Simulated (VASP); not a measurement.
# GeSe (strained rocksalt), r²SCAN single-point calculation: VASP's output and the unnamed code's

POSCAR

```
Ge Se
 1.0000000000000000
     0.0000000000000000    2.8108905653999998    2.7546727541000000
     2.8108905653999998    0.0000000000000000    2.7546727541000000
     2.8108905653999998    2.8108905653999998    0.0000000000000000
 Ge  Se
   1   1
Cartesian
  0.0000000000000000  0.0000000000000000  0.0000000000000000
  2.8108905653999998  2.8108905653999998  2.7546727541000000
```

VASP ran with the recommended PBE PAW datasets (20 valence electrons in the cell).

From OUTCAR

```
k-points           NKPTS =     59   k-points in BZ     NKDIM =     59   number of bands    NBANDS=     17

   NELECT =      20.0000    total number of electrons

   dimension x,y,z NGX =    30 NGY =   30 NGZ =   30
   dimension x,y,z NGXF=    60 NGYF=   60 NGZF=   60

  energy-cutoff  :      520.00
  volume of cell :       43.53
      direct lattice vectors                 reciprocal lattice vectors
     0.000000000  2.810890565  2.754672754    -0.177879568  0.177879568  0.181509763
     2.810890565  0.000000000  2.754672754     0.177879568 -0.177879568  0.181509763
     2.810890565  2.810890565  0.000000000     0.177879568  0.177879568 -0.181509763

 k-points in reciprocal lattice and weights: KPOINTS created by Atomic Simulation Env
   0.00000000  0.00000000  0.00000000       0.002
   0.12500000  0.00000000  0.00000000       0.016
   0.25000000  0.00000000  0.00000000       0.016
   0.37500000  0.00000000  0.00000000       0.016
   0.50000000  0.00000000  0.00000000       0.008
   0.12500000  0.12500000  0.00000000       0.004
   0.25000000  0.12500000  0.00000000       0.016
   0.37500000  0.12500000  0.00000000       0.016
   ...

 E-fermi :   5.6049

 k-point     1 :       0.0000    0.0000    0.0000
  band No.  band energies     occupation
      1     -20.6172      2.00000
      2     -20.6115      2.00000
      3     -20.6099      2.00000
      4     -20.6053      2.00000
      5     -20.6053      2.00000
      6     -10.4408      2.00000
      7      -0.1029      2.00000
      8       2.5274      2.00000
      9       2.7956      2.00000
     10       2.7956      2.00000
     11       9.4728      0.00000
     12       9.4728      0.00000
     13      10.0831      0.00000
     14      11.6522      0.00000
     15      11.6522      0.00000
     16      11.8396      0.00000
     17      13.9458      0.00000

 k-point     2 :       0.1250    0.0000    0.0000
  band No.  band energies     occupation
      1     -20.6175      2.00000
      2     -20.6120      2.00000
      3     -20.6095      2.00000
      4     -20.6049      2.00000
      5     -20.6046      2.00000
      6     -10.2747      2.00000
      7      -1.0280      2.00000
      8       2.6389      2.00000
      9       2.7950      2.00000
     10       3.3680      2.00000
     11       8.6342      0.00000
     12       8.6888      0.00000
     13       9.2031      0.00000
     14      11.7458      0.00000
     15      12.1034      0.00000
     16      12.2043      0.00000
     17      15.1903      0.00000

 k-point     3 :       0.2500    0.0000    0.0000
  band No.  band energies     occupation
      1     -20.6183      2.00000
      2     -20.6134      2.00000
      3     -20.6084      2.00000
      4     -20.6038      2.00000
      5     -20.6029      2.00000
      6      -9.8083      2.00000
      7      -2.6463      2.00000
      8       2.7480      2.00000
      9       2.8230      2.00000
     10       4.2558      2.00000
     11       7.2990      0.00000
     12       7.3652      0.00000
     13       7.7997      0.00000
     14      12.3350      0.00000
     15      13.3501      0.00000
     16      13.3762      0.00000
     17      17.8117      0.00000

 k-point     4 :       0.3750    0.0000    0.0000
  band No.  band energies     occupation
      1     -20.6194      2.00000
      2     -20.6149      2.00000
      3     -20.6075      2.00000
      4     -20.6024      2.00000
      5     -20.6010      2.00000
      6      -9.1849      2.00000
      7      -4.0899      2.00000
      8       2.9050      2.00000
      9       2.9123      2.00000
     10       4.9389      2.00000
     11       6.2870      0.00000
     12       6.3067      0.00000
     13       6.6146      0.00000
     14      13.8154      0.00000
     15      15.2233      0.00000
     16      15.2791      0.00000
     17      18.5225      0.00000

 k-point     5 :       0.5000    0.0000    0.0000
  band No.  band energies     occupation
      1     -20.6198      2.00000
      2     -20.6155      2.00000
      3     -20.6072      2.00000
      4     -20.6018      2.00000
      5     -20.6002      2.00000
      6      -8.8343      2.00000
      7      -4.7308      2.00000
      8       2.9623      2.00000
      9       3.0112      2.00000
     10       5.5508      1.87492
     11       5.6591      0.12507
     12       5.9018      0.00000
     13       6.0236      0.00000
     14      15.4589      0.00000
     15      16.7984      0.00000
     16      17.3002      0.00000
     17      17.4375      0.00000

 ...

  Total        0.0045903      0.0045903      0.9664576      0.0000000      0.0000000     -0.0000000
  in kB        0.1689527      0.1689527     35.5717720      0.0000000      0.0000000     -0.0000000
  external PRESSURE =      11.9698924 kB  Pullay stress =       0.0000000 kB

 POSITION                                       TOTAL-FORCE (eV/Angst)
 -----------------------------------------------------------------------------------
      0.00000      0.00000      0.00000         0.000000     -0.000000      0.000000
      2.81089      2.81089      2.75467        -0.000000      0.000000     -0.000000
 -----------------------------------------------------------------------------------
    total drift:                               -0.000000      0.000000      0.000000

  FREE ENERGIE OF THE ION-ELECTRON SYSTEM (eV)
  ---------------------------------------------------
  free  energy   TOTEN  =       -28.4491660686 eV

  energy  without entropy=      -28.4490198837  energy(sigma->0) =      -28.44909298
```

Datasets and cutoffs are each program's own. VASP's cell holds 20 valence electrons and the unnamed code's 30. The unnamed code's stress includes a Pulay correction; VASP's doesn't.

Q: What does the unnamed code give for the same cell and level of theory?

A: gap between bands v and c 0.03 eV; least direct gap 0.11 eV; pressure 1.3 GPa.

The unnamed code printed

```
SCF 1 converged in 6 iterations: F = -9781.294781 eV  dr2 = 9.17e-8
  greatest PAW one-centre occupation: 1.000 electrons in one spin orbital (limit 2), on the Se atom at site 1 (counted from 0), in its partial waves of l = 2
NSCF: frozen V_eff on 8 k-points
SCF converged after 6 iterations
Free energy (F): -9781.294781 eV
Harris-Foulkes:  -9781.294781 eV  (|F-HF|=3.14e-8)
Internal energy: -9781.294629 eV  (E = F + TS)
E sigma→0 (E₀):  -9781.294705 eV
Entropy (-TS):   -0.000151 eV (-0.076 meV/atom)
Fermi energy:    10.128290 eV
--- Per-component energies (eV) ---
  E_band       = -520.243063
  E_kinetic    = 227.674178
  E_local      = -4513.162581  (includes V_loc(G=0)·N_el)
  E_nonlocal   = -180.424224
  E_hartree    = 2108.924764
  E_xc         = -167.174182
  E_vxc        = -173.519394  (∫ρ·V_xc dr)
  E_paw        = -3953.265920  (= ΣΔE_a)
  E_vpaw       = -107.782980  (= ΣTr[D̂ρ^β])
  E_aug_tail   = -0.000197  (compensation charges beyond the density's cutoff)
  E_vtau       = 9.125073  (kinetic-family band-sum trace: ∫τ·v_τ [+ j·A + Jᵃ·Aᵃ] dr)
  E_ewald      = -3301.015931
  E_core_change = -2.850536  (= ΣΔE_core)
  E_smearing   = -0.000151  (= −TS)
  E_closure    = 0.000000  (closes the sum)
  Σ components = -9781.294781   (vs F -9781.294781, Δ=0.00e0)
--- Forces (eV/Å), atoms counted from 1 ---
  atom   1  Ge    -0.00000000     0.00000000     0.00000000
  atom   2  Se     0.00000000     0.00000000     0.00000000
  max |Σ_I F_I| component: 3.94e-31 eV/Å
--- Stress (GPa, compression-positive) ---
        0.115947       0.000000       0.000000
        0.000000       0.115947       0.000000
        0.000000       0.000000       3.660618
  P = ⅓ Tr σ = 1.2975 GPa (12.975 kbar)
--- Band table (eV; the first three rows and the last of 59) ---
  k-point 0: bands = ["-39.2107", "-39.2084", "-39.2062", "-39.2062", "-39.2049", "-16.0535", "-16.0477", "-16.0477", "-16.0430", "-16.0430", "-5.9193", "4.4261", "7.0482", "7.3166", "7.3166", "13.9952", "13.9952", "14.6063", "16.1736"]
  k-point 1: bands = ["-39.2107", "-39.2084", "-39.2062", "-39.2062", "-39.2049", "-16.0538", "-16.0483", "-16.0472", "-16.0426", "-16.0424", "-5.7530", "3.4985", "7.1595", "7.3158", "7.8905", "13.1557", "13.2112", "13.7261", "16.2683"]
  k-point 2: bands = ["-39.2107", "-39.2084", "-39.2061", "-39.2061", "-39.2048", "-16.0548", "-16.0499", "-16.0461", "-16.0415", "-16.0407", "-5.2861", "1.8775", "7.2681", "7.3430", "8.7788", "11.8194", "11.8869", "12.3228", "16.8595"]
  k-point 58: bands = ["-39.2110", "-39.2082", "-39.2057", "-39.2057", "-39.2051", "-16.0621", "-16.0508", "-16.0497", "-16.0348", "-16.0348", "-3.8707", "2.1425", "2.9678", "5.2488", "5.2488", "12.8917", "15.8174", "15.8174", "17.6497"]
```

The r2SCAN single point behind this (2 atoms in its input) took 2.3 min of wall time on one MPI rank of Intel Xeon Platinum 8488C. Command: `mpirun -np 1 vasp_std`. The host was shared with other jobs, which can slow a run.
